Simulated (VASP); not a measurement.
# Tl: molecular dynamics with a monitored distance, by stops when the distance exceeds

Tl, P6_3/mmc (no. 194), 16 atoms in the cell. PBE, molecular dynamics; PAW potentials Tl (PBE set).

| Stops when the distance exceeds (Å) | Largest distance met (Å) | Steps run | Mean temperature (K) | Time (s) |
|---|---|---|---|---|
| 3.612 | 3.408 | 80 | 703 | 482 |
| 5.452 | 3.408 | 80 | 703 | 428 |

Limits: 320 fs of 16 atoms are too short for converged averages; the distance is that to the nearest periodic copy, which so small a cell caps.

## Input of the first row

INCAR:
```
SYSTEM = Tl
  GGA = PE
  PREC = Normal
  ENCUT = 200
  EDIFF = 1E-5
  NELMIN = 4
  NELM = 60
  ALGO = Fast
  LREAL = Auto
  LASPH = .True.
  ISMEAR = -1
  SIGMA = 0.05
  ISYM = 0
  LWAVE = .False.
  LCHARG = .False.
  IBRION = 0
  NSW = 80
  POTIM = 4.0
  TEBEG = 600
  TEEND = 600
  ISIF = 2
  MDALGO = 1
  ANDERSEN_PROB = 0.05
  RANDOM_SEED = 725732 0 0
  VALUE_MAX = 3.612
  VALUE_MIN = 1.704
  KPAR = 2
```

KPOINTS:
```
k-points
0
Monkhorst-Pack
  2 2 1
```

ICONST:
```
R 1 14 7
```

POSCAR:
```
Tl
1.0
    6.9120000000      0.0000000000      0.0000000000
    0.0000000000      5.9859675910      0.0000000000
    0.0000000000      0.0000000000     11.0500000000
Tl
16
Direct
    0.2500000000      0.1666666666      0.3750000000
    0.2500000000      0.1666666666      0.8750000000
    0.7500000000      0.1666666666      0.3750000000
    0.7500000000      0.1666666666      0.8750000000
    0.0000000001      0.6666666666      0.3750000000
    0.0000000001      0.6666666666      0.8750000000
    0.5000000000      0.6666666666      0.3750000000
    0.5000000000      0.6666666666      0.8750000000
    0.0000000000      0.3333333334      0.1250000000
    0.0000000000      0.3333333334      0.6250000000
    0.5000000000      0.3333333334      0.1250000000
    0.5000000000      0.3333333334      0.6250000000
    0.2500000000      0.8333333333      0.1250000000
    0.2500000000      0.8333333333      0.6250000000
    0.7500000000      0.8333333333      0.1250000000
    0.7500000000      0.8333333333      0.6250000000
```

Commands:
```
cat potpaw_PBE.64/Tl/POTCAR > POTCAR
mpirun -np 2 vasp_std > vasp.out
```

Changes of the last row against the first:
```
- VALUE_MAX = 3.612
+ VALUE_MAX = 5.452
```

VASP 6.6.1 took 482 s on 2 cores (Intel Xeon Platinum 8488C (Sapphire Rapids)), a shared host.
